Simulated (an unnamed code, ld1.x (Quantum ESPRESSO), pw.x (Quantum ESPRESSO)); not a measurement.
**Ti: does the TM potential hold in the solid?**

ld1.x (Quantum ESPRESSO) 7.5 input, shortened:

```
&input
   title='Ti', zed=22., rel=1, dft='PBE', iswitch=3,
   config='[Ar] 3d2 4s0.5 4p0'
 /
 &inputp
   pseudotype=2, tm=.true., lloc=1,
   nlcc=.true.
 /
3
4S  1  0   0.50   0.00  2.05  2.05  0.0
3D  3  2   2.00   0.00  1.45  1.45  0.0
4P  2  1   0.00   0.00  2.35  2.35  0.0
 &test
   configts(1)='3d2 4s0.5 4p0'
 /
```

Atomic tests: cutoffs needed: 80 Ry and 100 Ry (the cutoffs (Ry, on a coarse ladder) from which the occupation-weighted sum of valence levels, in a spherical-Bessel basis at the reference potential, stays within 10 and 1 mRy of its value at 400 Ry); ghost test: no extra level below or beside the all-electron valence levels (s, d, p, f tested) (spherical-Bessel basis up to 400 Ry, 20 bohr box); largest excitation error: -334 meV (all-electron minus pseudo) for 3d1 4s2 4p0, out of 7 test configurations.

Crystal test: fcc Ti in pw.x 7.5, no spin, 14³ k-points, Fermi–Dirac smearing 0.01 Ry, cutoffs 120/480 Ry. The reference is all-electron LAPW (unnamed code) with the same functional, mesh and smearing; V0 and B0 come from Birch–Murnaghan fits to the pressures at five volumes. Errors are pseudo minus all-electron; Δ is the rms difference of the E(V) curves that follow from these fits, minima aligned, over ±6 % about the mean V0. Mesh and smearing are coarse, so the numbers serve the comparison and aren't converged zero-temperature values; the lattice is a test structure that the element need not adopt.

All-electron: a0 = 4.119 Å (V0 = 17.47 Å³/atom), B0 = 106.1 GPa.

Problem. How far does the potential miss the all-electron equation of state?

Solution. mean pressure error (GPa): +11.75. The pressure does not cross zero within the volumes sampled, so no fit is given. This is a poor potential for the solid. The logarithmic derivative shows an extra or strongly shifted pseudo pole above the reference energy (p near 1.12 Ry).

| V (Å³/atom) | P all-electron (GPa) | P pseudo (GPa) |
| --- | --- | --- |
| 16.608 | 5.83 | 20.11 |
| 17.045 | 2.70 | 15.56 |
| 17.482 | -0.10 | 11.50 |
| 17.919 | -2.60 | 7.89 |
| 18.356 | -4.83 | 4.67 |

Problem. At the middle volume, how do free energy and pressure move when the wave cutoff is lowered (ecutrho kept at four times it)?

Solution.

```tsv
cutoff (Ry)	shift of F (meV/atom)	shift of P (GPa)
54	+2445.0	-73.25
72	+308.7	-17.30
96	+6.0	-0.72
```

The run at the middle volume (104 k-points, 21 iterations) took about 71 s on one core of a shared host (Neoverse-V1, 32 threads, 247 GiB, load 19).
